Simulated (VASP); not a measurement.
# CaO in VASP: relaxation of the atoms with PBE

Aim: the relaxation of the atoms of CaO with PBE.

Program: VASP 6.6.1. These are calculated values, not measurements. Logs are shortened: lines on timing, memory, paths and dates and some standing lists are left out, and cuts for length are marked.

**1. The structure**

The cell holds a slab with vacuum, 8 atoms: a = 3.420 Å, b = 3.420 Å, c = 21.256 Å, α = 90.00°, β = 90.00°, γ = 90.00°.

The cell was built by a generator and needn't be a form met in nature.

**2. Relaxation of the atoms, PBE**

The input, INCAR:

```
ALGO = Normal ; DIPOL = 0.5 0.5 0.500
EDIFF = 1E-7 ; EDIFFG = -0.01
ENCUT = 700 ; GGA = PE
IBRION = 2 ; IDIPOL = 3
ISIF = 2 ; ISMEAR = 0
KPAR = 2 ; LASPH = T
LCHARG = F ; LDIPOL = T
LREAL = F ; LWAVE = F
NELM = 120 ; NSW = 90
PREC = Accurate ; SIGMA = 0.03
```

The input, KPOINTS:

```
k-points
0
Gamma
  8 8 1
```

The input, POSCAR:

```
CaO
1.0
    3.4204027700      0.0000000000      0.0000000000
    0.0000000000      3.4204027700      0.0000000000
    0.0000000000      0.0000000000     21.2557700000
Ca O
4 4
Direct
    0.0000000000      0.0000000000      0.3293223400
    0.5000000000      0.5000000000      0.4431074500
    0.0000000000      0.0000000000      0.5568925500
    0.5000000000      0.5000000000      0.6706776600
    0.5000000000      0.5000000000      0.3293223400
    0.0000000000      0.0000000000      0.4431074500
    0.5000000000      0.5000000000      0.5568925500
    0.0000000000      0.0000000000      0.6706776600
```

Potentials or basis: VASP PAW PBE potentials, release 64 (Ca_sv, O).

Command:

```console
> cat potpaw_PBE.64/Ca_sv/POTCAR potpaw_PBE.64/O/POTCAR > POTCAR
> mpirun -np 2 vasp_std > vasp.out
```

OUTCAR:

```text
EDIFF = 1E-7
   EDIFFG = -0.01
   ENCUT = 700
   GGA = PE
   IBRION = 2
   ISIF = 2
   ISMEAR = 0
   LASPH = T
   LREAL = F
   NELM = 120
   NSW = 90
   PREC = Accurate

 ion  position               nearest neighbor table
   1  0.000  0.000  0.329-   5 2.42   5 2.42   5 2.42   5 2.42   6 2.42
   2  0.500  0.500  0.443-   7 2.42   6 2.42   6 2.42   6 2.42   6 2.42   5 2.42
   3  0.000  0.000  0.557-   6 2.42   7 2.42   7 2.42   7 2.42   7 2.42   8 2.42
   4  0.500  0.500  0.671-   8 2.42   8 2.42   8 2.42   8 2.42   7 2.42
   5  0.500  0.500  0.329-   1 2.42   1 2.42   1 2.42   1 2.42   2 2.42
   6  0.000  0.000  0.443-   3 2.42   2 2.42   2 2.42   2 2.42   2 2.42   1 2.42
   7  0.500  0.500  0.557-   2 2.42   3 2.42   3 2.42   3 2.42   3 2.42   4 2.42
   8  0.000  0.000  0.671-   4 2.42   4 2.42   4 2.42   4 2.42   3 2.42

  LATTYP: Found a simple tetragonal cell.
 ALAT       =     3.4204027700
 C/A-ratio  =     6.2144055625

  Lattice vectors:

 A1 = (   3.4204027700,   0.0000000000,   0.0000000000)
 A2 = (   0.0000000000,   3.4204027700,   0.0000000000)
 A3 = (   0.0000000000,   0.0000000000,  21.2557700000)

Analysis of symmetry for initial positions (statically):
=====================================================================
 Subroutine PRICEL returns:
 Original cell was already a primitive cell.

 Routine SETGRP: Setting up the symmetry group for a
 simple tetragonal supercell.

 Subroutine GETGRP returns: Found 16 space group operations
 (whereof  8 operations were pure point group operations)
 out of a pool of 16 trial point group operations.

The static configuration has the point symmetry C_4v.
 The point group associated with its full space group is D_4h.

Analysis of symmetry for dynamics (positions and initial velocities):
=====================================================================
 Subroutine PRICEL returns:
 Original cell was already a primitive cell.

 Routine SETGRP: Setting up the symmetry group for a
 simple tetragonal supercell.

 Subroutine GETGRP returns: Found 16 space group operations
 (whereof  8 operations were pure point group operations)
 out of a pool of 16 trial point group operations.

The dynamic configuration has the point symmetry C_4v.
 The point group associated with its full space group is D_4h.

 Subroutine INISYM returns: Found 16 space group operations
 (whereof  8 operations are pure point group operations),
 and found     1 'primitive' translations

----------------------------------------------------------------------------------------

                                     Primitive cell

  volume of cell :     248.6746

  direct lattice vectors                    reciprocal lattice vectors
     3.420402770  0.000000000  0.000000000     0.292363229  0.000000000  0.000000000
     0.000000000  3.420402770  0.000000000     0.000000000  0.292363229  0.000000000
     0.000000000  0.000000000 21.255770000     0.000000000  0.000000000  0.047046049

  length of vectors
     3.420402770  3.420402770 21.255770000     0.292363229  0.292363229  0.047046049

  position of ions in fractional coordinates (direct lattice)
     0.000000000  0.000000000  0.329322340
     0.500000000  0.500000000  0.443107450
     0.000000000  0.000000000  0.556892550
     0.500000000  0.500000000  0.670677660
     0.500000000  0.500000000  0.329322340
     0.000000000  0.000000000  0.443107450
     0.500000000  0.500000000  0.556892550
     0.000000000  0.000000000  0.670677660

  ion indices of the primitive-cell ions
   primitive index   ion index
                 1           1
                 2           2
                 3           3
                 4           4
                 5           5
                 6           6
                 7           7
                 8           8

----------------------------------------------------------------------------------------

 KPOINTS: k-points

Automatic generation of k-mesh.
 Grid dimensions read from file:
 generate k-points for:    8    8    1

 Generating k-lattice:

  Cartesian coordinates                     Fractional coordinates (reciprocal lattice)
     0.036545404  0.000000000  0.000000000     0.125000000  0.000000000  0.000000000
     0.000000000  0.036545404  0.000000000     0.000000000  0.125000000  0.000000000
     0.000000000  0.000000000  0.047046049     0.000000000  0.000000000  1.000000000

  Length of vectors
     0.036545404  0.036545404  0.047046049

  Shift w.r.t. Gamma in fractional coordinates (k-lattice)
     0.000000000  0.000000000  0.000000000

 Subroutine IBZKPT returns following result:
 ===========================================

 Found     15 irreducible k-points:

 Following reciprocal coordinates:
            Coordinates               Weight
  0.000000  0.000000  0.000000      1.000000
  0.125000  0.000000  0.000000      4.000000
  0.250000  0.000000  0.000000      4.000000
  0.375000  0.000000  0.000000      4.000000
  0.500000  0.000000  0.000000      2.000000
  0.125000  0.125000  0.000000      4.000000
  0.250000  0.125000  0.000000      8.000000
  0.375000  0.125000  0.000000      8.000000
  0.500000  0.125000  0.000000      4.000000
  0.250000  0.250000  0.000000      4.000000
  0.375000  0.250000  0.000000      8.000000
  0.500000  0.250000  0.000000      4.000000
  0.375000  0.375000  0.000000      4.000000
  0.500000  0.375000  0.000000      4.000000
  0.500000  0.500000  0.000000      1.000000
   k-points           NKPTS =     15   k-points in BZ     NKDIM =     15   number of bands    NBANDS=     38
   number of dos      NEDOS =    301   number of ions     NIONS =      8
   total plane-waves  NPLWV = 172800
   dimension x,y,z NGX =    30 NGY =   30 NGZ =  192
   dimension x,y,z NGXF=    60 NGYF=   60 NGZF=  384
   ions per type =               4   4
   NGX,Y,Z   is equivalent  to a cutoff of  14.58, 14.58, 15.02 a.u.
   NGXF,Y,Z  is equivalent  to a cutoff of  29.16, 29.16, 30.03 a.u.
 SYSTEM =  unknown system
   PREC   = accura    normal or accurate (medium, high low for compatibility)
   ISTART =      0    job   : 0-new  1-cont  2-samecut
   ICHARG =      2    charge: 1-file 2-atom 10-const
   ISPIN  =      1    spin polarized calculation?
   LNONCOLLINEAR =      F non collinear calculations
   LSORBIT =      F    spin-orbit coupling
   LASPH  =      T    aspherical Exc in radial PAW
   ENCUT  =  700.0 eV  51.45 Ry    7.17 a.u.   7.38  7.38 45.85*2*pi/ulx,y,z
   NELM   =    120;   NELMIN=  2; NELMDL= -5     # of ELM steps
   EDIFF  = 0.1E-06   stopping-criterion for ELM
   LREAL  =      F    real-space projection
   EDIFFG = -.1E-01   stopping-criterion for IOM
   NSW    =     90    number of steps for IOM
   IBRION =      2    ionic relax: 0-MD 1-quasi-New 2-CG
   NFREE  =      1    steps in history (QN), initial steepest desc. (CG)
   ISIF   =      2    stress and relaxation
   ISYM   =      2    0-nonsym 1-usesym 2-fastsym
   POTIM  = 0.5000    time-step for ionic-motion
   TEBEG  =    0.0;   TEEND  =   0.0 temperature during run
   PSTRESS=    0.0 pullay stress
   NELECT =      64.0000    total number of electrons
   NUPDOWN=      -1.0000    fix difference up-down
   EMIN   =  10.00;   EMAX   =-10.00  energy-range for DOS
   EFERMI =   0.00;   METHOD = LEGACY
   ISMEAR =     0;   SIGMA  =   0.03  broadening in eV -4-tet -1-fermi 0-gaus
   EFERMI_NEDOS =   21; number of points for ismear=-14 and -15
   IALGO  =     38    algorithm
   IMIX   =      4    mixing-type and parameters
     AMIX     =   0.40;   BMIX     =  1.00
     AMIX_MAG =   1.60;   BMIX_MAG =  1.00
  volume/ion in A,a.u.               =      31.08       209.77
  Fermi-wavevector in a.u.,A,eV,Ry     =   1.041336  1.967840 14.753905  1.084381
  Thomas-Fermi vector in A             =   2.175953
   LORBIT       =      0    0 simple, 1 ext, 2 COOP (PROOUT), +10 PAW based schemes
   GGA     = PE    functional components
   LHFCALC =     F    Hartree Fock is set to
   AEXX    =    0.0000 exact exchange contribution
   IVDW    =     0    specifies the selected vdW correction
   LEPSILON=     F    determine dielectric tensor
   LRPA    =     F    only Hartree local field effects (RPA)
 conjugate gradient relaxation of ions
 non-spin polarized calculation
 Gauss-broadening in eV      SIGMA  =   0.03
  energy-cutoff  :      700.00
  volume of cell :      248.67
 maximum number of plane-waves:     10579
 NGX is ok and might be reduce to    30
   NGX = 15   NGY = 15   NGZ = 91

--------------------------------------- Ionic step        1  -------------------------------------------

 number of electron      63.9999986 magnetization

 Free energy of the ion-electron system (eV)
  ---------------------------------------------------
  ext. energy  EPLUGINS =         0.00000000
  ---------------------------------------------------
  free energy    TOTEN  =       -50.29470961 eV

  energy without entropy =      -50.29470961  energy(sigma->0) =      -50.29470961

------------------------ aborting loop because EDIFF is reached ----------------------------------------

  FORCE on cell =-STRESS in cart. coord.  units (eV):
  Direction    XX          YY          ZZ          XY          YZ          ZX
  --------------------------------------------------------------------------------------
  -------------------------------------------------------------------------------------
  Total       -3.1792531     -3.1792531     -1.2196311      0.0000000      0.0000000     -0.0000000
  in kB      -20.4835086    -20.4835086     -7.8579222      0.0000000      0.0000000     -0.0000000
  external PRESSURE =     -16.2749798 kB  Pullay stress =       0.0000000 kB
[... 107 lines left out ...]
  FREE ENERGIE OF THE ION-ELECTRON SYSTEM (eV)
  ---------------------------------------------------
  free  energy   TOTEN  =       -50.3063085633 eV

  energy  without entropy=      -50.3063085633  energy(sigma->0) =      -50.30630856

 dipolmoment           0.000000      0.000000     -0.000000 electrons x Angstroem

[... ionic steps 4 to 8 ...]

--------------------------------------- Ionic step        9  -------------------------------------------

 number of electron      63.9999992 magnetization

------------------------ aborting loop because EDIFF is reached ----------------------------------------

  FORCE on cell =-STRESS in cart. coord.  units (eV):
  Direction    XX          YY          ZZ          XY          YZ          ZX
  --------------------------------------------------------------------------------------
  -------------------------------------------------------------------------------------
  Total       -2.8351814     -2.8351814     -0.2350620      0.0000000      0.0000000      0.0000000
  in kB      -18.2666997    -18.2666997     -1.5144736      0.0000000      0.0000000      0.0000000
  external PRESSURE =     -12.6826243 kB  Pullay stress =       0.0000000 kB
[... 69 lines left out ...]
  energy  without entropy=      -50.3090651501  energy(sigma->0) =      -50.30906515

--------------------------------------- Ionic step       11  -------------------------------------------

 number of electron      63.9999991 magnetization

 dipolmoment           0.000000      0.000000      0.000000 electrons x Angstroem

 Free energy of the ion-electron system (eV)
  ---------------------------------------------------
  ext. energy  EPLUGINS =         0.00000000
  ---------------------------------------------------
  free energy    TOTEN  =       -50.30909170 eV

  energy without entropy =      -50.30909170  energy(sigma->0) =      -50.30909170

 E-fermi :  -0.9434     XC(G=0):  -5.3787

 val. band max:       -1.1231628942   @ k =   0.0000   0.0000   0.0000
 cond. band min:       1.7452357411   @ k =   0.0000   0.0000   0.0000
 fundamental gap:      2.8683986353
 Fermi energy:        -0.9433976277

 k-point     1 :       0.0000    0.0000    0.0000
  band No.  band energies     occupation
      1     -39.2954      2.00000
      2     -39.2951      2.00000
      3     -38.8678      2.00000
      4     -38.8077      2.00000
      5     -20.6041      2.00000
      6     -20.5792      2.00000
[... 604 lines left out ...]
     37       5.3118      0.00000
     38       5.3118      0.00000

------------------------ aborting loop because EDIFF is reached ----------------------------------------

 vacuum level on the upper side and lower side of the slab       (xc-potential included)        -0.148        -0.148

  FORCE on cell =-STRESS in cart. coord.  units (eV):
  Direction    XX          YY          ZZ          XY          YZ          ZX
  --------------------------------------------------------------------------------------
  -------------------------------------------------------------------------------------
  Total       -2.8297860     -2.8297860     -0.2016930      0.0000000      0.0000000      0.0000000
  in kB      -18.2319379    -18.2319379     -1.2994813      0.0000000      0.0000000      0.0000000
  external PRESSURE =     -12.5877857 kB  Pullay stress =       0.0000000 kB

 VOLUME and BASIS-vectors are now :
 -----------------------------------------------------------------------------
  energy-cutoff  :      700.00
  volume of cell :      248.67
      direct lattice vectors                 reciprocal lattice vectors
     3.420402770  0.000000000  0.000000000     0.292363229  0.000000000  0.000000000
     0.000000000  3.420402770  0.000000000     0.000000000  0.292363229  0.000000000
     0.000000000  0.000000000 21.255770000     0.000000000  0.000000000  0.047046049
[... 14 lines left out ...]
  FREE ENERGIE OF THE ION-ELECTRON SYSTEM (eV)
  ---------------------------------------------------
  free  energy   TOTEN  =       -50.3090916982 eV

  energy  without entropy=      -50.3090916982  energy(sigma->0) =      -50.30909170

 reached required accuracy - stopping structural energy minimisation

 vacuum level on the upper side and lower side of the slab         2.784         2.784
```

Run time: 27 min. Hardware: 2 MPI ranks of AMD EPYC 7R43 (Zen 3), shared host; peak memory 0.52 GiB.

Results:

* Free energy: -50.3091 eV
* Energy gained by relaxing: 1.8 meV/atom
* Ionic steps: 11
* Largest force after relaxing: 0.007 eV/Å
* Band gap on the k mesh: 2.87 eV, direct

Forces in eV/Å, atoms in the order of the input:
```
Ca   0.000  0.000  0.005
Ca   0.000  0.000 -0.002
Ca   0.000  0.000  0.002
Ca   0.000  0.000 -0.005
O    0.000  0.000  0.002
O    0.000  0.000 -0.007
O    0.000  0.000  0.007
O    0.000  0.000 -0.002
```

The path:
| step | energy change (eV) | largest force (eV/Å) | pressure (GPa) |
| --- | --- | --- | --- |
| 1 | 0.0000 | 0.1953 | -1.63 |
| 2 | -0.0063 | 0.1311 | -1.59 |
| 3 | -0.0116 | 0.0940 | -1.48 |
| 4 | -0.0127 | 0.0426 | -1.42 |
| 5 | -0.0127 | 0.0484 | -1.42 |
| 6 | -0.0132 | 0.0385 | -1.39 |
| 7 | -0.0141 | 0.0260 | -1.31 |
| 8 | -0.0134 | 0.0591 | -1.15 |
| 9 | -0.0142 | 0.0250 | -1.27 |
| 10 | -0.0144 | 0.0157 | -1.25 |
| 11 | -0.0144 | 0.0068 | -1.26 |

Final structure:
```
Ca O
1.0
     3.42040    0.00000    0.00000
     0.00000    3.42040    0.00000
     0.00000    0.00000   21.25577
Ca O
4 4
Cartesian
  0.0000 0.0000 7.0302
  1.7102 1.7102 9.4150
  0.0000 0.0000 11.8408
  1.7102 1.7102 14.2255
  1.7102 1.7102 7.0485
  0.0000 0.0000 9.4030
  1.7102 1.7102 11.8527
  0.0000 0.0000 14.2073
```

Levels at points of the mesh, in eV from the valence-band top:
```csv
k point,band 30,band 31,band 32,band 33,band 34,band 35
"(0.00, 0.00, 0.00)",-0.05,0.00,0.00,2.87,3.06,3.69
"(0.50, 0.00, 0.00)",-0.97,-0.78,-0.78,5.30,5.30,5.88
"(0.50, 0.50, 0.00)",-0.51,-0.33,-0.33,3.95,3.95,5.00
```
